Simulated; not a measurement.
## Ordered cells of (Y,La)N on the wurtzite lattice

Small ordered supercells, each relaxed with r2SCAN in a plane-wave code; x is the share of La. They stand for particular orderings, not for the random alloy. The cells were built from prototypes, so some may not be known phases; spin polarisation is off.

- LaY3N4 (P3m1, 8 atoms, coordination lost): space group P3m1 (No. 156), trigonal; conventional cell a = 4.047 Å, c = 10.367 Å, 18.38 Å³ an atom. Y is surrounded by 4 N at 2.29–2.34 Å; Y is surrounded by 5 N at 2.34–2.61 Å; Y is surrounded by 5 N at 2.32–2.57 Å; La is surrounded by 4 N at 2.36–2.65 Å; N is surrounded by 5 Y at 2.29–2.61 Å; N is surrounded by 1 Y at 2.34 Å and 3 La at 2.36 Å; N is surrounded by 4 Y at 2.32–2.34 Å; N is surrounded by 4 Y at 2.34–2.57 Å and 1 La at 2.65 Å.
- LaY3N4 (Cm, 8 atoms, coordination lost): the symmetry is Cm (No. 8, monoclinic); a = 12.380 Å, b = 4.062 Å, c = 7.072 Å, β = 124.7° in the conventional setting, 18.28 Å³ an atom. Y is surrounded by 4 N at 2.34–2.36 Å; Y is surrounded by 5 N at 2.26–2.55 Å; N is surrounded by 4 Y at 2.33–2.62 Å and 1 La at 2.47 Å; N is surrounded by 4 Y at 2.36–2.41 Å and 1 La at 2.70 Å; Y is surrounded by 5 N at 2.36–2.62 Å; La is surrounded by 5 N at 2.38–2.70 Å; N is surrounded by 2 Y at 2.26–2.37 Å and 2 La at 2.38 Å; N is surrounded by 4 Y at 2.34–2.55 Å and 1 La at 2.52 Å.
- LaYN2 (P3m1, 4 atoms): the symmetry is P3m1 (No. 156, trigonal); conventional cell a = 4.052 Å, c = 5.543 Å, 19.70 Å³ an atom. Around Y lie 4 N at 2.25–2.36 Å; around La lie 4 N at 2.38–2.55 Å; around N lie 1 Y at 2.25 Å and 3 La at 2.38 Å; around N lie 3 Y at 2.36 Å and 1 La at 2.55 Å.
- LaYN2 (Pmc2_1, 8 atoms): the symmetry is Pmc2_1 (No. 26, orthorhombic); a = 4.057 Å, b = 7.187 Å, c = 5.347 Å in the conventional setting, 19.49 Å³ an atom. Y has 4 N at 2.27–2.34 Å; La has 5 N at 2.41–2.84 Å; N has 2 Y at 2.27–2.32 Å and 2 La at 2.41 Å; N has 2 Y at 2.34 Å and 3 La at 2.51–2.84 Å.

d is direct, i indirect.
```tsv
cell	x	volume (Å³/atom)	gap, PBE (eV)	gap, r2SCAN (eV)	gap, HSE06 (eV)
LaY3N4 (P3m1, 8 atoms, coordination lost)	0.250	18.38	1.63 i (H → K)	1.86 i (H → K)	2.46 i (H → K)
LaY3N4 (Cm, 8 atoms, coordination lost)	0.250	18.28	1.30 i (Γ → C₂–Y₂ (0.20))	1.61 i (Γ → C₂–Y₂ (0.21))	2.16 i (Γ → C₂–Y₂ (0.21))
LaYN2 (P3m1, 4 atoms)	0.500	19.70	1.81 i (H → Γ)	2.16 i (H → Γ)	2.81 i (H → Γ)
LaYN2 (Pmc2_1, 8 atoms)	0.500	19.49	1.58 i (S → Γ)	1.92 i (S → Γ)	2.59 i (S → Γ–X (0.50))
```

Q: Which of the orderings at x = 0.500 has the lowest r2SCAN energy?

A: LaYN2 (Pmc2_1, 8 atoms); above it LaYN2 (P3m1, 4 atoms) by 22 meV an atom.

The runs are scalar-relativistic, without spin-orbit coupling.

Where an edge lies off the special points, it is a point of the mesh or the k point where a search put PBE's edge or least direct gap, reused for the other functionals, whose own edges may lie a little apart.

The meshes of the hybrids are coarse, so their gaps aren't converged to the digits shown.

Wall times with 4 to 8 atoms in the input: PBE band structure (4 runs), 3.9 to 21 s each; r2SCAN single point (4 runs), 5.9 to 33 s each; PBE relaxation (4 runs), 12 s to 2 min each; r2SCAN relaxation (4 runs), 12 s to 2.2 min each; HSE06 single point (4 runs), 62 s to 4.1 min each. They ran on 2 to 4 threads of AMD EPYC 9R45 (Zen 5) or Arm Neoverse V1. Launch command of the longest: `dft run input.yaml --threads 4 --pin off --max-ram 6451MiB --backend cpu --events-out ev --progress --plain --runs-dir out`. The times give a sense of scale, and aren't a controlled comparison. The hosts were shared, so the times are rough. The program was a development build.
